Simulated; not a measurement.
Does the structure type survive?

Computed with DFT r2SCAN, scalar-relativistic, plane waves, PAW. Settings: cutoff 500 eV, Γ-centred meshes no coarser than 0.19 Å⁻¹ for metals and 0.3 Å⁻¹ for insulators (2π included), Gaussian smearing.

Each formula is placed on the named type at a guessed volume, then cell and atoms relax at zero pressure without lowering the symmetry. Keeping the type says nothing about stability against other structures or lower symmetry. Neighbours of unlike kind (in an element, all neighbours) are counted within 25 % of the shortest distance of their pair. The atoms listed around a site end at a clear gap in distance instead, so their number can differ.

Spin–orbit coupling is left out.

Q: Does Ru keep the graphite type (P6_3/mmc, No. 194)?

A: No. It keeps the space group, but the neighbours change from Ru 3 Ru to Ru 4 Ru, with a = 4.114 Å, c = 4.737 Å. Ru on Wyckoff site b (2 atoms of the primitive cell) has 5 Ru at 2.37 Å; Ru on Wyckoff site d (2 atoms of the primitive cell) is coordinated by 3 Ru at 2.37 Å.

Q: Be3Te on the Na3As type (P6_3/mmc, No. 194), with Te for As, Be for Na: does the type hold?

A: Yes: a = 4.476 Å, c = 7.149 Å. Around Be on Wyckoff site b (2 atoms of the primitive cell) lie 3 Te at 2.58 Å and 6 Be at 2.79 Å; Be on Wyckoff site f (4 atoms of the primitive cell) has 1 Be at 2.08 Å; around Te lie 5 Be at 2.53–2.58 Å and 6 Be at 2.79 Å.

Time and hardware: of two timed runs behind this (r2SCAN cell relaxation; inputs of 4 to 8 atoms), the shorter took 1.9 min of wall time and the longer 4.3 min, on one thread of Intel Xeon at 2.7 GHz (where recorded). Launch command of the longer: `dft run input.yaml --threads 1 --pin off --max-ram 2560MiB --backend cpu --events-out ev --progress --plain --runs-dir out`. Some hosts were shared, and the program was a development build.
